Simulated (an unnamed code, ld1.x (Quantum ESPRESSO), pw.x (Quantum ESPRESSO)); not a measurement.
Equation-of-state test of one TM potential (tungsten (W))

- Element: tungsten
- Generator: ld1.x (Quantum ESPRESSO) 7.5
- Type: norm-conserving Troullier–Martins (Kleinman–Bylander form)
- Functional: PBE
- Relativity: scalar-relativistic
- Frozen core: [Xe] 4f14
- Valence charge: 6
- Reference configuration: 5d4 6s2 6p0
- Partial waves: 6p (bound, empty): rc 3.80 bohr; 5d (bound): rc 1.65 bohr; 6s (bound): rc 2.10 bohr
- Local potential: the s channel
- Core correction: none

Crystal test: fcc W in pw.x 7.5, no spin, 14³ k-points, Fermi–Dirac smearing 0.01 Ry, cutoffs 60/240 Ry. The reference is all-electron LAPW (unnamed code) with the same functional, mesh and smearing; V0 and B0 come from Birch–Murnaghan fits to the pressures at five volumes. Errors are pseudo minus all-electron; Δ is the rms difference of the E(V) curves that follow from these fits, minima aligned, over ±6 % about the mean V0. Mesh and smearing are coarse, so the numbers serve the comparison and aren't converged zero-temperature values; the lattice is a test structure that the element need not adopt.

All-electron: a0 = 4.039 Å (V0 = 16.47 Å³/atom), B0 = 280.9 GPa.

Problem. How far does the potential miss the all-electron equation of state?

Solution. mean pressure error (GPa): +8.81; a0 (Å): 4.080; a0 error (%): +1.01; B0 error (%): -3.1; Δ (meV/atom): 30.6. The largest radius (3.80 bohr) exceeds half the bond length (2.70 bohr), so the spheres overlap, which is one possible source of error among others. This is a poor potential for the solid.

```csv
V (Å³/atom),P all-electron (GPa),P pseudo (GPa)
15.654,15.90,26.06
16.066,7.42,16.85
16.478,-0.06,8.69
16.890,-6.66,1.48
17.302,-12.47,-4.90
```

Problem. At the middle volume, how do free energy and pressure move when the wave cutoff is lowered (ecutrho kept at four times it)?

Solution.

```json
{"cutoff (Ry)": "27", "shift of F (meV/atom)": "+156.9", "shift of P (GPa)": "-8.68"}
{"cutoff (Ry)": "36", "shift of F (meV/atom)": "+20.9", "shift of P (GPa)": "+0.05"}
{"cutoff (Ry)": "48", "shift of F (meV/atom)": "+11.9", "shift of P (GPa)": "-0.32"}
```

The run at the middle volume (104 k-points, 8 iterations) took about 13 s on one core of a shared host (Neoverse-V1, 32 threads, 247 GiB, load 10).
